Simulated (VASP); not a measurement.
CuPt:

```
CELL_PARAMETERS angstrom
2.77261 0.00000 0.00000
0.00000 2.77261 0.00000
0.00000 0.00000 7.19640
ATOMIC_POSITIONS crystal
Cu 0.00000 0.50000 0.38971
Cu 0.50000 0.00000 0.61029
Pt 0.00000 0.50000 0.85756
Pt 0.50000 0.00000 0.14244
```

The cell was built by a generator and needn't be a form met in nature.

```yaml
Program: VASP 6.6.1
Task: relaxation of cell and atoms
Functional: PW91
Potentials_or_basis: VASP PAW PBE potentials, release 64 (Cu, Pt)
Cutoff: 600 eV
k_mesh: 7 × 7 × 3
Occupations: fermi-dirac, width 0.05 eV
Spin: no spin polarisation
```

At the start: pressure 1.3 GPa; volume 13.83 Å³/atom.

Task: Where does the relaxation end?

Result: Over 10 steps the energy falls by 2.0 meV/atom and the volume is 13.94 Å³/atom (+0.8 %); space group P4/nmm (No. 129, to 0.05 Å).

The path:
```csv
step,energy change (eV),largest force (eV/Å),pressure (GPa),volume (Å³)
1,0.0000,0.0758,1.31,55.32
2,-0.0016,0.0196,-1.98,56.23
3,-0.0035,0.0209,-0.61,55.84
4,-0.0065,0.0232,-0.32,55.75
5,-0.0074,0.0615,0.05,55.66
6,-0.0078,0.0321,0.04,55.69
7,-0.0080,0.0342,0.02,55.71
8,-0.0080,0.0349,0.01,55.72
9,-0.0081,0.0050,-0.03,55.74
10,-0.0081,0.0018,-0.01,55.74
```

Final structure:
```
Cu Pt
1.0
     2.75440    0.00000    0.00000
     0.00000    2.75440    0.00000
     0.00000    0.00000    7.34729
Cu Pt
2 2
Cartesian
  0.0000 1.3772 2.8629
  1.3772 0.0000 4.4844
  0.0000 1.3772 6.3008
  1.3772 2.7544 1.0465
```

Caveat: the PAW data sets were made with another functional, which shifts forces and pressure a little.

The PW91 cell relaxation behind this (4 atoms in its input) needed 2.9 min of wall time on one MPI rank of AMD EPYC 9R45 (Zen 5). Launch command: `mpirun -np 1 vasp_std > vasp.out`. The host was shared with other jobs.
